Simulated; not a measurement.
A generator proposed this cell of Al₂B₃Sb₅.

```cif
data_structure
_symmetry_space_group_name_H-M 'P 1'
_symmetry_Int_Tables_number 1
_cell_length_a 13.9523
_cell_length_b 13.9523
_cell_length_c 13.9523
_cell_angle_alpha 164.058
_cell_angle_beta 164.058
_cell_angle_gamma 22.620
_cell_volume 204.87
loop_
_atom_site_label
_atom_site_type_symbol
_atom_site_fract_x
_atom_site_fract_y
_atom_site_fract_z
_atom_site_occupancy
Al1 Al 0.55000 0.05000 0.50000 1
Al2 Al 0.95000 0.45000 0.50000 1
B1 B 0.15000 0.65000 0.50000 1
B2 B 0.35000 0.85000 0.50000 1
B3 B 0.75000 0.25000 0.50000 1
Sb1 Sb 0.80000 0.80000 0.00000 1
Sb2 Sb 0.20000 0.20000 0.00000 1
Sb3 Sb 0.60000 0.60000 0.00000 1
Sb4 Sb 0.00000 0.00000 0.00000 1
Sb5 Sb 0.40000 0.40000 0.00000 1
```

Method: DFT PBE, scalar-relativistic, plane waves, PAW. Plane waves to 420 eV, a k mesh through Γ of 6×6×6 on the computed 10-atom cell and Gaussian smearing (0.10 eV); no spin polarisation.

Formation energies are uncorrected and refer to the elements' standard structures at the same level.

Question: What does a single point on this coarse mesh give?

Answer: The pressure is 12.7 GPa (the mean over three directions, positive in compression), the largest force is 4.28 eV/Å, and the energy is +0.59 eV/atom against the elements. The shortest distance is 2.37 Å.

Question: Is it a good guess?

Answer: A rough one: relaxing gains about 0.29 eV/atom (the start's value is from the coarse mesh, so the gain is rough) in 11 ionic steps and ends at +0.29 eV/atom on the finer mesh. The symmetry stays I-4m2 (No. 119). The volume per atom grows by 10.5 %, from 20.5 to 22.6 Å³. The shortest distance goes from 2.37 Å (Al–Sb and B–Sb) to 2.35 Å (B–Sb). Conventional cell: a = 3.960 Å, c = 28.886 Å. Al is surrounded by 4 Sb at 2.61–2.62 Å; B on a site of symmetry 2mm is surrounded by 4 Sb at 2.35–2.36 Å; around Sb on a site of symmetry 2mm lie 4 B at 2.35 Å; 3 more sites not described.

The last run used a 14×14×14 mesh for its 10-atom cell and Gaussian smearing of 0.10 eV. Spin–orbit coupling, which can matter for Sb, is left out. The relaxation can't lower the symmetry of the start, and the grade says only how near the guess is to its own end. Symmetry constrained the relaxation, so the result can be a saddle point.

Wall times with 10 atoms in the input, where recorded: PBE single point, 8.3 s; PBE cell relaxation (2 runs), 71 s to 5.8 min each. They ran on 4 threads of Arm Neoverse V2. Launch command: `dft run input.yaml --threads 4 --pin off --max-ram 8192MiB --backend cpu --events-out ev --progress --plain --runs-dir out`. This isn't a like-for-like benchmark. The hosts were shared, and the program was a development build.
